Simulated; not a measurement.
An input:

```yaml
crystal:
  lattice:
    - [-4.3834381959, 4.3918554501, 1.8128071513]
    - [4.3918554501, -4.3834381959, 1.8128071513]
    - [2.2972542288, 2.2972542288, -1.7973909349]
  atoms:
    - { symbol: Na, position: [0.0001492966, 0.9998507034, 1.0] }
    - { symbol: Na, position: [0.7498507034, 0.2501492966, 0.5] }
hamiltonian:
  xc: pbesol
  pseudopotentials:
    kind: paw
    paw:
      Na: "pseudopotentials/Na.paw"
basis:
  ecutwfc: 420
  fft_grid_basis: typed
kpoints:
  mp_grid: { grid: [17, 17, 16], shift: [0, 0, 0] }
magnetization:
  spin_polarized: false
scf:
  occupations: { method: fermi_dirac, width: 0.1 }
```

and its output:

```
Warning: the record states the generating functional pbe (its physics header spells it `PBE`), which answers neither for hamiltonian.xc's functional nor for the pbesol family's — results may be inconsistent (PPs are generated against a specific XC)
Engine: dft, aarch64-unknown-linux-gnu
Pseudopotentials: kind: paw
Pseudopotential: Na, paw, valence charge 9, recommended cutoff 420 eV (normal) 
Functional definition: PBEsol
  exchange = pbesol_x
  correlation = pbesol_c
Crystal: 2 atoms, lattice volume = 73.222 Å³
Basis set: ecut = 420 eV, 1445 PW (Γ)
Bands: 13, of which v1, the nominal top of the filled ones, is band 9 counted from 1 (8 counted from 0)
Symmetry: 4 space group operations
Space group: C2/c (ITA 15), of the structure as read, at distance tolerance 4.2e-5 Å
k-points: 1233 of 4624
Non-local potential: Na, projectors of the file, l = 0: 3, l = 1: 2, l = 2: 1
PAW form: soft (Blöchl's): semilocal exchange-correlation on the pseudo side does not see the compensation charge
PAW frozen core: Na, regenerated for the run's functional, and the local potential with it (the file was generated under x = pbe(κ = 0.804, μ = 0.2195149727645171), c = pbe(β = 0.06672455060314922))
PAW one-centre angular grid: Na, 110 points (default); XC on 64 Gauss nodes
Initial density: superposition of atomic densities (neutral atoms: chi_scale 0, normalization atom), corrected by the library's trained network
Initial wavefunctions: pseudopotential atomic-orbital guess
Functional: x = pbesol(κ = 0.804, μ = 0.12345679012345678), c = pbesol(β = 0.046)
SCF iter   1: F=—  HF=-2951.738605 eV  |F-HF|=—  |Δ(HF+E_count)|=         —  Δρ=1.67e-3  dr2=9.63e-4  ethr=1.77e-3  ⟨swp⟩=4.1  Hψ=80740  notcnv=0
SCF iter   2: F=—  HF=-2951.737163 eV  |F-HF|=—  |Δ(HF+E_count)|=   1.44e-3  Δρ=6.31e-4  dr2=2.13e-4  ethr=5.35e-6  ⟨swp⟩=2.8  Hψ=36553  notcnv=0
SCF iter   3: F=—  HF=-2951.737128 eV  |F-HF|=—  |Δ(HF+E_count)|=   3.57e-5  Δρ=1.91e-4  dr2=3.05e-5  ethr=1.18e-6  ⟨swp⟩=2.0  Hψ=25774  notcnv=0
SCF iter   4: F=—  HF=-2951.737144 eV  |F-HF|=—  |Δ(HF+E_count)|=   1.63e-5  Δρ=2.28e-4  dr2=1.53e-5  ethr=1.69e-7  ⟨swp⟩=2.0  Hψ=26504  notcnv=0
SCF iter   5: F=—  HF=-2951.737129 eV  |F-HF|=—  |Δ(HF+E_count)|=   1.48e-5  Δρ=1.52e-5  dr2=2.28e-7  ethr=8.51e-8  ⟨swp⟩=2.0  Hψ=25893  notcnv=0
SCF iter   6: F=-2951.737129 eV  HF=-2951.737129 eV  |F-HF|=1.86e-9  |Δ(HF+E_count)|=   4.49e-8  Δρ=4.52e-6  dr2=2.28e-8  ethr=5.56e-10  ⟨swp⟩=2.0  Hψ=32163  notcnv=0
SCF 1 converged in 6 iterations: F = -2951.737129 eV  dr2 = 2.28e-8
SCF converged after 6 iterations
Free energy (F): -2951.737129 eV
Harris-Foulkes:  -2951.737129 eV  (|F-HF|=1.86e-9)
Internal energy: -2951.705814 eV  (E = F + TS)
E sigma→0 (E₀):  -2951.721471 eV
Entropy (-TS):   -0.031315 eV (-15.658 meV/atom)
Fermi energy:    1.774577 eV
--- Per-component energies (eV) ---
  E_band       = -479.291390
  E_kinetic    = 240.390884
  E_local      = -2880.872700  (includes V_loc(G=0)·N_el)
  E_nonlocal   = 231.739196
  E_hartree    = 1052.462736
  E_xc         = -75.308106
  E_vxc        = -97.339277  (∫ρ·V_xc dr)
  E_paw        = -506.904273  (= ΣΔE_a)
  E_vpaw       = -78.134788  (= ΣTr[D̂ρ^β])
  E_aug_tail   = -0.000046  (compensation charges beyond the density's cutoff)
  E_ewald      = -1013.322893
  E_core_change = 0.109388  (= ΣΔE_core)
  E_smearing   = -0.031315  (= −TS)
  E_closure    = -0.000000  (closes the sum)
  Σ components = -2951.737129   (vs F -2951.737129, Δ=0.00e0)
```

Timing: the run behind this (2 atoms in its input) needed 21 s (wall time) on 2 threads of Arm Neoverse V1. The host was shared, and the program was a development build.
